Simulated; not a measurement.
Computed with DFT PBE, scalar-relativistic, plane waves, PAW, and for the lanthanide a 4f-in-core norm-conserving potential. Cutoff 660 eV, Γ-centred meshes of about 0.25 Å⁻¹ or finer for metals and 0.3 Å⁻¹ for insulators (2π included), Gaussian smearing. No spin polarisation.

Temperature and zero-point effects are left out.

Two relaxed structures of PrInBr4:

A.

```yaml
crystal:
  lattice:
    - [5.21141, -5.46304, 0.00000]
    - [5.21141, 5.46304, 0.00000]
    - [0.00000, 0.00000, 4.51879]
  atoms:
    - { symbol: Pr, position: [0.50000, 0.50000, 0.50000] }
    - { symbol: In, position: [0.00000, 0.00000, 0.00000] }
    - { symbol: Br, position: [0.22342, 0.22342, 0.50000] }
    - { symbol: Br, position: [0.77658, 0.77658, 0.50000] }
    - { symbol: Br, position: [0.67846, 0.32154, 0.00000] }
    - { symbol: Br, position: [0.32154, 0.67846, 0.00000] }
```

B.

```yaml
crystal:
  lattice:
    - [2.66231, 1.53709, 8.75311]
    - [-2.66231, 1.53709, 8.75311]
    - [0.00000, -3.07417, 8.75311]
  atoms:
    - { symbol: Pr, position: [0.50000, 0.50000, 0.50000] }
    - { symbol: In, position: [0.00000, 0.00000, 0.00000] }
    - { symbol: Br, position: [0.38876, 0.38876, 0.38876] }
    - { symbol: Br, position: [0.61124, 0.61124, 0.61124] }
    - { symbol: Br, position: [0.86072, 0.86072, 0.86072] }
    - { symbol: Br, position: [0.13928, 0.13928, 0.13928] }
```

Question: Which is lower in energy, and by how much?

Answer: A is lower, by 12 meV/atom. A has Pr and In ordered on rutile sites, space group Cmmm (No. 65), 42.9 Å³/atom and a gap of 2.41 eV on its mesh; B has space group R-3m (No. 166), 35.8 Å³/atom and a gap of 2.88 eV. Counting Br atoms around In and Pr (those within 1.25 times the shortest such distance or 1.15 times the sum of covalent radii, 1.27 where that leaves under three; the shortest distance is added where it exceeds 1.18 times the sum of covalent radii), A has Pr 6, In 6 from 3.2 Å and B has Pr 8, In 8 from 3.4 Å. The lower one is the more open, so pressure narrows the difference. Both come from trial cells of a structure search.

Kohn–Sham gaps at this level usually fall short of measured ones. With atoms moved at random, A came back, yet its phonons dip to 7i cm⁻¹, so its stability is open. Other cells relaxed within their symmetry can be saddle points.

The lanthanide is trivalent by construction, without f bands, f moments or other valences.

Wall-clock times, where recorded: PBE cell relaxation (2 runs, 6 atoms), 2.8 to 3.1 min each on one thread; PBE phonon run, 13 min on 3 threads. They ran on Arm Neoverse V2. Launch command of the longest: `dft run input.yaml --threads 3 --pin off --max-ram 8448MiB --backend cpu --events-out ev --progress --plain --runs-dir out`. The times give a sense of scale, and aren't a controlled comparison. The hosts were shared, so the times are rough. The program was a development build.
